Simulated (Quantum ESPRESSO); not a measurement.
Runs of Quantum ESPRESSO 7.5 on CoP. It takes space group Fm-3m (No. 225, cubic). The conventional cell has a = 4.622 Å, b = 4.622 Å, c = 4.622 Å, α = 90.00°, β = 90.00°, γ = 90.00°. Around Co (site symmetry m-3m) lie 6 P at 2.31 Å. Around P (site symmetry m-3m) lie 6 Co at 2.31 Å. The cell was built by a generator and needn't be a form met in nature.

```tsv
U	gap on the mesh (eV)	pressure (GPa)	moment (μB)
Co d U = 5 eV	none	(c)	0.60
Co d U = 8 eV	none	3.7	(a)
Co d U = 4 eV	none	-2.9	0.31
Co d U = 6 eV	none	(b)	0.65
```

Alike in all rows: task single point; level PBEsol+U; potentials or basis SSSP 1.3 efficiency PBE; spin collinear, ferromagnetic start; cell as given; k mesh 10 × 10 × 10; cutoff (eV) 748; smearing fermi-dirac 0.05 eV.

Task: Estimate the missing entries.

Result: (a) 1.55; (b) 9.9; (c) 4.5.

Caveats: the potentials were made for another functional, which shifts forces and pressure; the U is typed as a test and isn't derived for this compound; a cell with one magnetic atom can't hold antiferromagnetic order, which such compounds often take (some runs).

A gap of «none» marks a metal or a gap under the smearing width.

Timing: 4 timed runs behind this (PBEsol+U single point; inputs of 2 atoms) took 83 s to 1.7 min of wall time each, on one thread of Arm Neoverse V2. Launch command of the longest: `OMP_NUM_THREADS=1 pw.x -in pw.in > pw.out`. The hosts were shared with other jobs, which can slow a run.
